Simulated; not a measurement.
# CaNi₃: from a trial structure to a relaxed crystal

Computed with an electronic-structure code, DFT PBE, scalar-relativistic, plane waves, PAW.

The start puts CaNi₃ on the Cu3Au (L1_2) structure type (Pm-3m, No. 221), with Ca in place of Au, Ni in place of Cu, at a guessed volume.

Input of the last, converged step (default PAW datasets):

```yaml
crystal:
  lattice:
    - [3.8393187819, 0.0, 0.0]
    - [0.0, 3.8393187819, 0.0]
    - [0.0, 0.0, 3.8393187819]
  atoms:
    - { symbol: Ca, position: [0.0, 0.0, 0.0] }
    - { symbol: Ni, position: [0.0, 0.5, 0.5], spin: 0.44 }
    - { symbol: Ni, position: [0.5, 0.0, 0.5], spin: 0.44 }
    - { symbol: Ni, position: [0.5, 0.5, 0.0], spin: 0.44 }
basis:
  ecutwfc: 420
kpoints:
  mp_grid: { grid: [12, 12, 12] }
hamiltonian:
  xc: pbe
scf:
  occupations: { method: gaussian, width: 0.1 }
output:
  forces: true
  stress: true
  eigenvalues: true
  populations: true
magnetization:
  spin_polarized: true
relax:
  adjacent_minimum: "off"
  f_tol: 0.01
  max_steps: 80
  cell: { stress_tol: 0.05 }
```

Launched as:

```bash
dft run input.yaml --threads 1 --pin off --max-ram 2560MiB --backend cpu --events-out ev --progress --plain --runs-dir out
```

It took 96 s on 1 thread of Intel(R) Xeon(R) Platinum 8488C (Sapphire Rapids), with other jobs on the host, peak memory 0.59 GiB.

The program printed at the end:

```
SCF converged after 10 iterations
Magnetization: 1.1007 μB (32.5504 up, 31.4496 down)
Absolute magnetization: 1.3821 μB (∫|ρ↑−ρ↓|, with the PAW one-centre terms)
Spin contamination: 0.0208 ħ² per cell (⟨S²⟩ above its minimum at these occupations)
Per-site moments (μB) at R_I (Å): [(-0.027992, 1.124807), (0.407073, 1.124807), (0.407073, 1.124807), (0.407073, 1.124807)]
Free energy (F): -19335.299902 eV
Harris-Foulkes:  -19335.299902 eV  (|F-HF|=3.64e-12)
Internal energy: -19335.280135 eV  (E = F + TS)
E sigma→0 (E₀):  -19335.290019 eV
Entropy (-TS):   -0.019767 eV (-4.942 meV/atom)
Fermi energy:    13.589317 eV
--- Per-component energies (eV) ---
  E_band       = -1128.047070
  E_kinetic    = 1133.421170
  E_local      = -12587.136846  (includes V_loc(G=0)·N_el)
  E_nonlocal   = 1986.396623
  E_hartree    = 5252.530045
  E_xc         = -390.025750
  E_vxc        = -496.984264  (∫ρ·V_xc dr)
  E_paw        = -5762.854788  (= ΣΔE_a)
  E_vpaw       = -1668.805098  (= ΣTr[D̂ρ^β])
  E_aug_tail   = 0.001580  (compensation charges beyond the density's cutoff)
  E_ewald      = -8967.612169
  E_smearing   = -0.019767  (= −TS)
  E_closure    =  0.000000  (closes the sum)
  Σ components = -19335.299902   (vs F -19335.299902, Δ=0.00e0)
--- Forces (eV/Å), atoms counted from 1 ---
  atom   1  Ca     0.00000000     0.00000000     0.00000000
  atom   2  Ni     0.00000000     0.00000000     0.00000000
  atom   3  Ni     0.00000000     0.00000000     0.00000000
  atom   4  Ni     0.00000000     0.00000000     0.00000000
  max |Σ_I F_I| component: 3.52e-29 eV/Å
--- Stress (GPa, compression-positive) ---
        0.002568       0.000000       0.000000
        0.000000       0.002568       0.000000
        0.000000       0.000000       0.002568
  P = ⅓ Tr σ = 0.0026 GPa (0.026 kbar)
  k-point 0 ↑: bands = ["-89.2007", "-89.1914", "-89.1914", "-49.6698", "-49.6698", "-49.6698", "-49.5624", "-49.5624", "-49.5624", "-49.5621", "-49.5621", "-49.5621", "-25.3885", "-6.5257", "-6.5257", "-6.5257", "6.9109", "10.4788", "10.4788", "10.7900", "10.9554", "10.9554", "10.9554", "12.3994", "12.3994", "12.3994", "13.0385", "13.0385", "13.2649", "13.3280", "13.3280", "13.3280", "16.7799", "16.7799", "16.7799", "17.1256", "17.1256", "20.1681", "20.1681", "20.1681"]
  k-point 1 ↑: bands = ["-89.2005", "-89.1916", "-89.1914", "-49.6696", "-49.6696", "-49.6694", "-49.5629", "-49.5626", "-49.5626", "-49.5622", "-49.5622", "-49.5621", "-25.3879", "-6.5370", "-6.5256", "-6.5256", "6.9943", "10.5046", "10.5234", "10.8136", "10.9730", "10.9799", "10.9799", "12.3817", "12.4111", "12.4111", "13.0166", "13.0402", "13.2428", "13.2522", "13.2522", "13.3280", "15.9740", "16.8009", "16.8009", "17.1143", "17.7569", "20.1611", "20.1712", "20.1712"]
  k-point 2 ↑: bands = ["-89.2001", "-89.1920", "-89.1914", "-49.6690", "-49.6690", "-49.6683", "-49.5642", "-49.5631", "-49.5631", "-49.5623", "-49.5623", "-49.5622", "-25.3860", "-6.5678", "-6.5255", "-6.5255", "7.2402", "10.5632", "10.6524", "10.8835", "11.0236", "11.0531", "11.0531", "12.3306", "12.4416", "12.4416", "12.9530", "13.0425", "13.0520", "13.0520", "13.1788", "13.3282", "14.9374", "16.8245", "16.8245", "17.0811", "18.3539", "20.1419", "20.2406", "20.2406"]
  k-point 83 ↓: bands = ["-88.6896", "-88.6896", "-88.6896", "-49.1463", "-49.1317", "-49.1317", "-49.1317", "-49.0859", "-49.0859", "-49.0859", "-49.0791", "-49.0791", "-25.3887", "-6.6543", "-6.6543", "-6.6543", "10.4238", "10.4238", "10.4238", "11.3190", "12.3866", "12.3866", "12.3866", "12.6928", "12.6928", "12.6928", "12.9336", "12.9336", "13.4725", "13.7835", "13.7835", "13.7835", "15.1154", "15.1154", "15.1154", "16.0220", "16.0220", "16.0220", "20.5054", "20.5054"]
--- Relaxed structure (3 steps of the walk, 3 accepted, 1 SCFs on fresh bases) ---
  F+E_penalty+E_count = -19335.29990230 eV   max|allowed force component| = 2.275e-29 eV/Å   (the final SCF, on the basis selected at the relaxed cell)
  cell:  # Å, volume = 57.3466 Å³
    - [3.856285, 0.000000, 0.000000]
    - [0.000000, 3.856285, 0.0]
    - [0.000000, 0.0, 3.856285]
  atoms:
    - { symbol: Ca, position: [0.000000, 0.000000, 0.000000] }
    - { symbol: Ni, position: [0.000000, 0.5, 0.5] }
    - { symbol: Ni, position: [0.5, 0.000000, 0.5] }
    - { symbol: Ni, position: [0.5, 0.5, 0.000000] }
--- Löwdin populations: 4 sites ---
  site symbol q [e]    m [muB]
     0     Ca      8.7846     0.0187
     1     Ni     18.0341     0.3942
     2     Ni     18.0341     0.3942
     3     Ni     18.0341     0.3942
  spilling = 0.017393 (of n_electrons = 64.000000)
```

Total energies depend on the potentials used, so only differences within one code and one set of settings carry meaning.

The result has space group Pm-3m (No. 221). Around Ca lie 12 Ni at 2.73 Å; around Ni lie 4 Ca at 2.73 Å and 8 Ni at 2.73 Å.

Against the elements it lies at 0.18 eV/atom. Formation energies are uncorrected and refer to the elements' standard structures at the same level.

The k mesh leaves about 4 meV/atom of noise in metals.

A structure relaxed within its symmetry needn't be a true minimum.